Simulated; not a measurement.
The calculation used DFT PBE, scalar-relativistic, plane waves, PAW. All cells share a 420 eV cutoff and Γ-centred k meshes spaced at most about 0.3 Å⁻¹ (about 0.25 or finer for metals, 2π included). Spin is collinear in cells that carry moments; the others ran without spin or lost their moments.

All energies are static (0 K, no zero-point motion).

Two forms of Be3NiS4 were relaxed alike.

A. (no moments)

```cif
data_structure
_symmetry_space_group_name_H-M 'P-43m'
_symmetry_Int_Tables_number 215
_cell_length_a 4.9351
_cell_length_b 4.9351
_cell_length_c 4.9351
_cell_angle_alpha 90.000
_cell_angle_beta 90.000
_cell_angle_gamma 90.000
_cell_volume 120.19
loop_
_atom_site_label
_atom_site_type_symbol
_atom_site_symmetry_multiplicity
_atom_site_Wyckoff_symbol
_atom_site_fract_x
_atom_site_fract_y
_atom_site_fract_z
_atom_site_occupancy
Be1 Be 3 c 0.50000 0.50000 0.00000 1
Ni1 Ni 1 a 0.00000 0.00000 0.00000 1
S1 S 4 e 0.25811 0.25811 0.25811 1
```

B. (parallel moments up to 1.2 μB)

```cif
data_structure
_symmetry_space_group_name_H-M 'P-43m'
_symmetry_Int_Tables_number 215
_cell_length_a 4.9587
_cell_length_b 4.9587
_cell_length_c 4.9587
_cell_angle_alpha 90.000
_cell_angle_beta 90.000
_cell_angle_gamma 90.000
_cell_volume 121.93
loop_
_atom_site_label
_atom_site_type_symbol
_atom_site_symmetry_multiplicity
_atom_site_Wyckoff_symbol
_atom_site_fract_x
_atom_site_fract_y
_atom_site_fract_z
_atom_site_occupancy
Be1 Be 3 c 0.50000 0.50000 0.00000 1
Ni1 Ni 1 a 0.00000 0.00000 0.00000 1
S1 S 4 e 0.25944 0.25944 0.25944 1
```

Question: Which magnetic state is lower, and by how much?

Answer: B is lower, by 25 meV/atom. The two are one arrangement of atoms in two magnetic states, so this is the energy between those states, with the strain that each brings. A has Be and Ni ordered on zinc blende sites, space group P-43m (No. 215), 15.0 Å³/atom and no gap on its mesh; B has Be and Ni ordered on zinc blende sites, space group P-43m (No. 215), 15.2 Å³/atom and no gap. Both come from invented guesses.

For metals, differences of a few meV/atom aren't resolved. No Hubbard U is applied to the 3d shell of Ni. The magnetic state reached may not be the lowest.
